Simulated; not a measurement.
Fluorite HgF₂, relaxed with r2SCAN in a plane-wave code. It is cubic, Fm-3m (No. 225); a = 5.547 Å in the conventional setting, 14.22 Å³ an atom. Around Hg lie 8 F at 2.40 Å; around F lie 4 Hg at 2.40 Å.

The axes x, y and z are those of this cell:
```
CELL_PARAMETERS angstrom
0.00000 2.77334 2.77334
2.77334 0.00000 2.77334
2.77334 2.77334 0.00000
ATOMIC_POSITIONS crystal
Hg 0.00000 0.00000 0.00000
F 0.25000 0.25000 0.25000
F 0.75000 0.75000 0.75000
```

Unstrained: With HSE06 the gap is 2.898 eV and direct, at Γ. Meshes: HSE06 6×6×6. Strains are changes of length per length, and xy shears are angles. After each strain the atoms were relaxed again with r2SCAN within the symmetry that the strain leaves, so tilts or polar shifts that break it weren't tested; points keep the names that they have in the unstrained zone. The values are computed, spin-unpolarised, and not measurements.

Q: Estimate what xy shear, engineering strain (angle) +1.31 % does to the gap.

A: HSE06: the gap goes from 2.898 to 2.865 eV (-0.033 eV); with HSE06 the top three valence levels at Γ, degenerate before, become 1+1+1 from the top over 69 meV.

Q: Apply isotropic +2.56 % on every length. How far does the gap move, against the unstrained cell?

A: HSE06: the gap goes from 2.898 to 2.815 eV (-0.083 eV); it turns from direct (Γ) to indirect (W → Γ).

Q: For epitaxial -1.72 % in the xy plane, how far does the free direction move, and what happens to the gap?

A: The normal strain at zero normal stress is +1.80 %, 1.05 of the in-plane strain with the sign turned. HSE06: the gap goes from 2.898 to 2.832 eV (-0.066 eV); with HSE06 the top three valence levels at Γ, degenerate before, become 1+2 from the top over 96 meV.

Spin-orbit coupling is left out; in compounds of Pb, Bi, Tl or Hg it can lower a gap by up to about 1 eV, split its edges or invert the bands.

The meshes of the hybrids are coarse, so their gaps aren't converged to the digits shown.

The splittings at Γ are without spin-orbit coupling, which regroups them where it is of like size or larger.

Time and hardware: 4 timed runs behind this (HSE06 single point; inputs of 3 atoms) needed 49 s to 1.7 min of wall time each, on 2 to 4 threads (processor not recorded). Launch command of the longest: `dft run input.yaml --threads 2 --pin off --max-ram 2211MiB --backend cpu --events-out ev --progress --plain --runs-dir out`. The program was a development build.
